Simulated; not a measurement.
**Polymorphs of B₂As₃**

These are results of DFT PBE, scalar-relativistic, plane waves, PAW, not measurements. All cells share a 420 eV cutoff and Γ-centred k meshes spaced at most about 0.3 Å⁻¹ (about 0.25 or finer for metals, 2π included). No spin polarisation.

The zero of energy is the elements' standard structures at the same level; no fitted shifts are applied.

Temperature and zero-point effects are left out. Only the structures computed here compete, so a lower one can exist. The k mesh leaves some 4 meV/atom of noise in the energy of each metallic cell. Weakly bound directions are ill-defined at this level, which has no dispersion term (P-3m1 at 15.6 Å³/atom, R-3m, P-3m1 at 15.2 Å³/atom), and this can change margins and order among such cells. In Cm, R32, P-3m1 at 15.2 Å³/atom an odd number of electrons in the primitive cell allows no gap without spin; a larger cell or a magnetic state could open one. The reference form of As is held partly by dispersion forces, which this level lacks.

Invented guesses were relaxed alike, and ends that match in structure were merged. ΔE counts from the first row. Coordination counts As atoms around B (those within 1.25 times the shortest such distance or 1.15 times the sum of covalent radii, 1.27 where that leaves under three; a plus sign parts nearer from farther groups). The ends were matched against large subsets of the Crystallography Open Database and the Materials Project, so a missing match doesn't prove that a structure is unreported.

```csv
#,reached from,type and space group,atoms,Å³/atom,coordination,ΔE (meV/atom),gap on mesh (eV),in databases
1,"a relaxed cell, shaken at random and relaxed again",P-1 (No. 2),10,15.5,B 4,0,0.00,no match
2,a cell proposed by chemical analogy,P-3m1 (No. 164),10,15.6,B 4,48,0.00,no match
3,a cell proposed by chemical analogy,R-3m (No. 166),10,15.9,B 4,67,0.00,no match
4,B2Pt3 type (Cm),Cm (No. 8),5,15.8,B 4,72,0.00,no match
5,a cell proposed by chemical analogy,Cmc2_1 (No. 36),10,15.8,B 4,97,0.00,no match
6,Ni3Se2 type (R32),R32 (No. 155),5,17.1,B 3,199,0.00,no match
7,A-type sesquioxide type (P-3m1),P-3m1 (No. 164),5,15.2,B 3+3,324,0.00,no match
```

The lowest: Space group P-1 (No. 2), triclinic, a = 3.460 Å, b = 3.465 Å, c = 14.968 Å, α = 89.6°, β = 89.7°, γ = 60.1°. B on its first site is surrounded by 4 As at 2.12–2.16 Å; B on its second site is surrounded by 4 As at 2.10 Å; As on its first site has 1 B at 2.16 Å, 2 As at 2.45–2.46 Å and 1 As at 2.67 Å; around As on its second site lie 4 B at 2.10–2.12 Å; As on its third site is surrounded by 3 B at 2.10 Å and 1 As at 2.59 Å. Its energy over the elements is +0.21 eV/atom. The separate elements lie lower, so it is unstable against them. An observed structure of this formula, if there is one, may be missing.

```cif
data_structure
_symmetry_space_group_name_H-M 'P 1'
_symmetry_Int_Tables_number 1
_cell_length_a 3.4604
_cell_length_b 3.4648
_cell_length_c 14.9677
_cell_angle_alpha 89.581
_cell_angle_beta 89.681
_cell_angle_gamma 60.056
_cell_volume 155.50
loop_
_atom_site_label
_atom_site_type_symbol
_atom_site_fract_x
_atom_site_fract_y
_atom_site_fract_z
_atom_site_occupancy
B1 B 0.17165 0.65934 0.81645 1
B2 B 0.84253 0.32647 0.62997 1
B3 B 0.82835 0.34066 0.18355 1
B4 B 0.15747 0.67353 0.37003 1
As1 As 0.31788 0.36531 0.94850 1
As2 As 0.83880 0.32681 0.77009 1
As3 As 0.51003 0.99382 0.58655 1
As4 As 0.68212 0.63469 0.05150 1
As5 As 0.16120 0.67319 0.22991 1
As6 As 0.48997 0.00619 0.41345 1
```

The second: Space group P-3m1 (No. 164), trigonal, a = 3.427 Å, c = 15.323 Å. B on its first site is surrounded by 4 As at 2.09–2.16 Å; B on its second site has 4 As at 2.09–2.11 Å; As on its first site has 1 B at 2.16 Å and 3 As at 2.50 Å; As on its second site is surrounded by 4 B at 2.09–2.11 Å; 1 more site not described. Counting As atoms around B, the first and the second both have B 4. The first and the second both hold As–As nets. Cells relaxed within their symmetry can be saddle points.

```cif
data_structure
_symmetry_space_group_name_H-M 'P 1'
_symmetry_Int_Tables_number 1
_cell_length_a 3.4268
_cell_length_b 3.4268
_cell_length_c 15.3230
_cell_angle_alpha 90.000
_cell_angle_beta 90.000
_cell_angle_gamma 120.000
_cell_volume 155.83
loop_
_atom_site_label
_atom_site_type_symbol
_atom_site_fract_x
_atom_site_fract_y
_atom_site_fract_z
_atom_site_occupancy
B1 B 0.66667 0.33333 0.80925 1
B2 B 0.00000 0.00000 0.62883 1
B3 B 0.33333 0.66667 0.19075 1
B4 B 0.00000 0.00000 0.37117 1
As1 As 0.66667 0.33333 0.95028 1
As2 As 0.00000 0.00000 0.76623 1
As3 As 0.33333 0.66667 0.58447 1
As4 As 0.33333 0.66667 0.04972 1
As5 As 0.00000 0.00000 0.23377 1
As6 As 0.66667 0.33333 0.41553 1
```

Some structure types and database cells were kept out of the candidates from the start, so a known form may be missing.
